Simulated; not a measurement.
Relaxing Si3Te

These are results of DFT PBE, scalar-relativistic, plane waves, PAW, not measurements. Cutoff 420 eV, Γ-centred k mesh, Gaussian smearing, no spin polarisation in the final step.

The start puts Si3Te on the anti-BiF3 (D0_3) structure type (Fm-3m, No. 225), with Te in place of Bi, Si in place of F, at a guessed volume.

```xyz
4
Lattice="0.0000 3.5385 3.5385 3.5385 0.0000 3.5385 3.5385 3.5385 0.0000" Properties=species:S:1:pos:R:3 pbc="T T T"
Si    3.5385    3.5385    3.5385
Si    1.7693    1.7693    1.7693
Si    5.3078    5.3078    5.3078
Te    0.0000    0.0000    0.0000
```

Cell and atoms relax at zero pressure; the relaxation can't lower the symmetry of the start. After a coarse first stage the cell is made exact in the group found at 0.06 Å.

Energies over the elements count from the elements' standard structures at the same level, with no empirical corrections.

(1) What does it relax into?

(2) What are its volume, energy, density and gap?

Results:

(1) It keeps Fm-3m (No. 225). The result has the BiF3 (D0_3) structure. Conventional cell: a = 6.682 Å. Around Si on Wyckoff site b (1 atom of the primitive cell) lie 8 Si at 2.89 Å and 6 Te at 3.34 Å; around Si on Wyckoff site c (2 atoms of the primitive cell) lie 4 Si at 2.89 Å, 4 Te at 2.89 Å and 6 Si at 3.34 Å; Te is coordinated by 8 Si at 2.89 Å and 6 Si at 3.34 Å.

```cif
data_structure
_symmetry_space_group_name_H-M 'Fm-3m'
_symmetry_Int_Tables_number 225
_cell_length_a 6.6819
_cell_length_b 6.6819
_cell_length_c 6.6819
_cell_angle_alpha 90.000
_cell_angle_beta 90.000
_cell_angle_gamma 90.000
_cell_volume 298.33
loop_
_atom_site_label
_atom_site_type_symbol
_atom_site_symmetry_multiplicity
_atom_site_Wyckoff_symbol
_atom_site_fract_x
_atom_site_fract_y
_atom_site_fract_z
_atom_site_occupancy
Si1 Si 4 b 0.50000 0.00000 0.00000 1
Si2 Si 8 c 0.25000 0.75000 0.75000 1
Te1 Te 4 a 0.00000 0.00000 0.00000 1
```

(2) The volume per atom is 18.65 Å³, the density is 4.72 g/cm³ and the energy over the elements is 0.71 eV/atom. The gap on the 12×12×12 mesh is 0 eV (a metal).

The final run used a 12×12×12 mesh on its 4-atom cell and 0.10 eV smearing. For metals, differences of a few meV/atom aren't resolved. Spin–orbit coupling is left out. Symmetry constrained the relaxation, so the result can be a saddle point. The steps took about 40 core-seconds in all.

Cost: 3 runs of about 0.6 core-minutes in all, on Arm Neoverse V2 (shared hosts).